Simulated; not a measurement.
## Structures of ZrBi₂: which is lowest?

Plane-wave DFT with scalar-relativistic PAW potentials, cutoff 420 eV, Γ-centred meshes chosen by cell and gap, Gaussian smearing with energies taken to zero width. Every cell was relaxed (cell and atoms) in a run of its own, within the symmetry of its start. Functional: PBE.

Relaxed structures (starts from databases or built by putting these elements on another compound's sites):
A. Fm-3m, 3 atoms in the computed cell, a = 7.251 Å; sites (symmetry × multiplicity) Zr m-3m × 4, Bi -43m × 8; start: built
B. I4/mmm, 3 atoms in the computed cell, a = 3.942 Å, c = 10.176 Å; sites (symmetry × multiplicity) Zr 4/mmm × 2, Bi 4mm × 4; start: built

**Question.** Rank them by energy. Could pressure change the order?

**Answer.**
| structure | group | E − E(lowest) (meV/atom) | V (Å³/atom) | gap on mesh (eV) |
| --- | --- | --- | --- | --- |
| B | I4/mmm | 0.0 | 26.36 | 0.00 |
| A | Fm-3m | 296 | 31.76 | 0.00 |

B is lowest, 296 meV/atom under A. The lowest is also the densest of these, so pressure wouldn't bring one of the others in at first order. Other structures may lie lower than all of these, and vibrations aren't counted.

Spin-orbit coupling is left out, which matters for the bands of heavy elements. For Tl, Pb and Bi spin-orbit coupling shifts energies too.

Of two timed runs behind this (PBE cell relaxation; inputs of 3 atoms), the shorter took 19 s of wall time and the longer 1.8 min, on one thread of Intel Xeon 6975P-C (Granite Rapids). Launch command: `dft run input.yaml --threads 1 --pin off --max-ram 2560MiB --backend cpu --events-out ev --progress --plain --runs-dir out`. The hosts were shared with other jobs. The program was a development build.
